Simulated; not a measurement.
Method: DFT PBE, scalar-relativistic, plane waves, PAW. Settings: cutoff 420 eV, Γ-centred meshes spaced at most about 0.3 Å⁻¹, and about 0.25 Å⁻¹ or finer for metals (2π included), Gaussian smearing. No spin polarisation in the final relaxations.

All energies are static (0 K, no zero-point motion).

Compare these two cells of Zr₂GaTeSe, each relaxed at this level.

A.

```cif
data_structure
_symmetry_space_group_name_H-M 'P6mm'
_symmetry_Int_Tables_number 183
_cell_length_a 4.6633
_cell_length_b 4.6633
_cell_length_c 8.3151
_cell_angle_alpha 90.000
_cell_angle_beta 90.000
_cell_angle_gamma 120.000
_cell_volume 156.59
loop_
_atom_site_label
_atom_site_type_symbol
_atom_site_symmetry_multiplicity
_atom_site_Wyckoff_symbol
_atom_site_fract_x
_atom_site_fract_y
_atom_site_fract_z
_atom_site_occupancy
Zr1 Zr 2 b 0.33333 0.66667 0.27157 1
Ga1 Ga 1 a 0.00000 0.00000 0.43715 1
Te1 Te 1 a 0.00000 0.00000 0.74725 1
Se1 Se 1 a 0.00000 0.00000 0.09998 1
```

B.

```cif
data_structure
_symmetry_space_group_name_H-M 'P4/mmm'
_symmetry_Int_Tables_number 123
_cell_length_a 3.7581
_cell_length_b 3.7581
_cell_length_c 8.2663
_cell_angle_alpha 90.000
_cell_angle_beta 90.000
_cell_angle_gamma 90.000
_cell_volume 116.75
loop_
_atom_site_label
_atom_site_type_symbol
_atom_site_symmetry_multiplicity
_atom_site_Wyckoff_symbol
_atom_site_fract_x
_atom_site_fract_y
_atom_site_fract_z
_atom_site_occupancy
Zr1 Zr 2 h 0.50000 0.50000 0.82605 1
Ga1 Ga 1 d 0.50000 0.50000 0.50000 1
Te1 Te 1 b 0.00000 0.00000 0.50000 1
Se1 Se 1 a 0.00000 0.00000 0.00000 1
```

Question: Which is lower in energy, and by how much?

Answer: B is lower, by 0.33 eV/atom. A has space group P6mm (No. 183), 31.3 Å³/atom and no gap on its mesh; B has space group P4/mmm (No. 123), 23.3 Å³/atom and no gap. Counting Se or Te atoms around Ga and Zr (for each partner element, those within 1.25 times its shortest distance or 1.15 times the sum of covalent radii, where it is the nearest in units of that sum or under 1.3; a plus sign parts groups by distance over the sum of covalent radii), A has Zr 3, Ga 1+1 and B has Zr 4+4, Ga 4. The denser one is the lower, and pressure would at first widen the difference. Both come from invented guesses. A third cell relaxed alike, in P3m1, lies 0.81 eV/atom below the lower of the two.

Spin–orbit coupling, which can matter for Te, is left out. Cells relaxed within their symmetry can be saddle points.

Cost: 3 of the runs behind this (PBE cell relaxation; inputs of 5 atoms) took 4.3 to 11 min of wall time each, on one thread of Arm Neoverse N1. Launch command: `dft run input.yaml --threads 1 --pin off --max-ram 2560MiB --backend cpu --events-out ev --progress --plain --runs-dir out`. The hosts were shared, and the program was a development build.
